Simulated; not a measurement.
Fluorite MgCl₂, relaxed with r2SCAN: 9 runs, each a construction of maximally localised Wannier functions. Space group Fm-3m (No. 225), cubic; conventional cell a = 6.333 Å, 21.16 Å³ an atom. Mg is surrounded by 8 Cl at 2.74 Å; Cl is surrounded by 4 Mg at 2.74 Å. (Calculated; spin-unpolarised; the phase may be known or hypothetical.)

```
Mg Cl
1.0
     0.00000    3.16640    3.16640
     3.16640    0.00000    3.16640
     3.16640    3.16640    0.00000
Mg Cl
1 2
Direct
  0.00000 0.00000 0.00000
  0.25000 0.25000 0.25000
  0.75000 0.75000 0.75000
```

Windows count from the top of the filled bands; a dash means that no such window was set (without an outer window there is no disentanglement). Rows marked drawn have settings drawn at random (some not listed).

| functional | SCF mesh | trial orbitals | functions | mesh | window (eV) | frozen (eV) | settings | Ω total (Å²) | Ω invariant (Å²) | largest spread (Å²) | least projectability | interpolation miss of the model's filled bands (eV, to the nearest computed level) |
| --- | --- | --- | --- | --- | --- | --- | --- | --- | --- | --- | --- | --- |
| PBE | 6×6×6 | Cl s, Cl p | 8 | 6×6×6 | – | – | chosen | 8.12 | 6.86 | 1.02 | 0.94 | 0.005 |
| r2SCAN | 6×6×6 | Cl s, Cl p | 8 | 4×4×4 | – | – | chosen | 7.73 | 6.45 | 0.97 | 0.95 | 0.026 |
| HSE06 | 4×4×4 | Cl s, Cl p | 8 | 4×4×4 | – | – | chosen | 7.70 | 6.44 | 0.96 | 0.95 | – |
| HSE06 | 4×4×4 | Cl p | 6 | 4×4×4 | – | – | chosen | 8.00 | 7.93 | 1.33 | 0.89 | – |
| PBE | 6×6×6 | Cl s, Cl p | 8 | 7×7×7 | – | – | drawn | 8.17 | 6.91 | 1.02 | 0.94 | 0.002 |
| PBE | 6×6×6 | Cl p (plain search) | 6 | 4×4×4 | – | – | drawn | 8.25 | 8.11 | 1.38 | 0.88 | 0.036 |

Question: Estimate from these rows what the further settings give.
```tsv
functional	SCF mesh	trial orbitals	functions	mesh	window (eV)	frozen (eV)	settings
r2SCAN	6×6×6	Cl p	6	4×4×4	–	–	chosen
PBE	6×6×6	Cl p	6	4×4×4	–	–	chosen
PBE	6×6×6	Cl s, Cl p	8	4×4×4	–	–	chosen
```

Answer:
```json
{"functional": "r2SCAN", "SCF mesh": "6×6×6", "trial orbitals": "Cl p", "functions": "6", "mesh": "4×4×4", "window (eV)": "–", "frozen (eV)": "–", "settings": "chosen", "Ω total (Å²)": "8.01", "Ω invariant (Å²)": "7.94", "largest spread (Å²)": "1.33", "least projectability": "0.89", "interpolation miss of the model's filled bands (eV, to the nearest computed level)": "0.027"}
{"functional": "PBE", "SCF mesh": "6×6×6", "trial orbitals": "Cl p", "functions": "6", "mesh": "4×4×4", "window (eV)": "–", "frozen (eV)": "–", "settings": "chosen", "Ω total (Å²)": "8.20", "Ω invariant (Å²)": "8.11", "largest spread (Å²)": "1.37", "least projectability": "0.88", "interpolation miss of the model's filled bands (eV, to the nearest computed level)": "0.035"}
{"functional": "PBE", "SCF mesh": "6×6×6", "trial orbitals": "Cl s, Cl p", "functions": "8", "mesh": "4×4×4", "window (eV)": "–", "frozen (eV)": "–", "settings": "chosen", "Ω total (Å²)": "7.89", "Ω invariant (Å²)": "6.63", "largest spread (Å²)": "0.99", "least projectability": "0.94", "interpolation miss of the model's filled bands (eV, to the nearest computed level)": "0.034"}
```

For Cl s, Cl p with PBE the spread goes 7.89 Å² (4×4×4), 8.12 Å² (6×6×6): finite differences on a coarse mesh understate it.

Cost: 9 timed runs behind this (inputs of 3 atoms) took 1.1 to 15 s of wall time each (median 2 s), on 4 threads of Arm Neoverse V2. Launch command: `dft run input.yaml --threads 4 --pin off --max-ram 3686MiB --backend cpu --events-out ev --progress --plain --runs-dir out`. The hosts were shared with other jobs. The program was a development build.
